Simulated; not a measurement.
**SiS2: a single-point run**

Wanted: a converged single-point run for SiS2, and a check of what comes out. The structure is shown as the input types it. The cell is built on a prototype (CdI2 type) and needn't be the phase found in nature.

Computed with an electronic-structure code (density functional or hybrid calculation with the settings of its input, plane waves (as first typed), unless a step's input says otherwise).

3 further runs of the same task are left out: 1 for a known fault of the program, 2 that didn't finish.

### Step 1. The structure to begin with

Symmetry: P-3m1, No. 164, trigonal system. Conventional cell: a = 3.281 Å, b = 3.281 Å, c = 5.893 Å, α = 90.00°, β = 90.00°, γ = 120.00°. Si (site symmetry -3m) has 6 S at 2.31 Å as nearest neighbours. S (site symmetry 3m) has 3 Si at 2.31 Å as nearest neighbours.

Coordinates:

```cif
data_structure
_symmetry_space_group_name_H-M 'P 1'
_symmetry_Int_Tables_number 1
_cell_length_a 3.2811
_cell_length_b 3.2811
_cell_length_c 5.8925
_cell_angle_alpha 90.000
_cell_angle_beta 90.000
_cell_angle_gamma 120.000
_cell_volume 54.94
loop_
_atom_site_label
_atom_site_type_symbol
_atom_site_fract_x
_atom_site_fract_y
_atom_site_fract_z
_atom_site_occupancy
Si1 Si 0.00000 0.00000 0.00000 1
S1 S 0.33333 0.66667 0.22289 1
S2 S 0.66667 0.33333 0.77711 1
```

### Step 2. Running it

The input, input.yaml:

```yaml
crystal:
  lattice:
    - [3.2811377179, 0.0, 0.0]
    - [-1.6405688589, 2.841548617, 0.0]
    - [0.0, 0.0, 5.8925371355]
  atoms:
    - { symbol: Si, position: [0.0, 0.0, 0.0] }
    - { symbol: S, position: [0.3333333333, 0.6666666667, 0.2228893843] }
    - { symbol: S, position: [0.6666666667, 0.3333333333, 0.7771106157] }
kpoints:
  mp_grid: { grid: [6, 6, 4] }
hamiltonian:
  xc: r2scan
scf:
  occupations: { method: fixed }
  n_extra_bands: 4
  max_iter: 85
output:
  forces: true
  stress: true
  eigenvalues: true
basis:
  ecutrho_ratio: 1
```

Run with:

```bash
dft run input.yaml --threads 4 --pin off --max-ram 3686MiB --backend cpu --events-out ev --progress --plain --runs-dir out
```

Q: Will this input give a usable result? If not, why, and what should change?

The run converged and reported no error, with warnings (cutoff below recommended). Its log warns: «basis.ecutrho_ratio = 1 (ecutrho = 500 eV) is below the records' recommended 2000 eV»

In the input, basis.ecutrho_ratio is 1. The grid or cutoff for the density and potential is too coarse for the wavefunction basis: a density holds Fourier components up to twice the waves' wavevector.

To check: delete basis.ecutrho_ratio (the default then holds).

Of two timed runs behind this (inputs of 3 atoms), the shorter took 0.81 s of wall time and the longer 0.85 s, on 4 threads of Arm Neoverse V2. Among them: r2SCAN single point, 0.85 s. The hosts were shared, so the times are rough. The program was a development build.
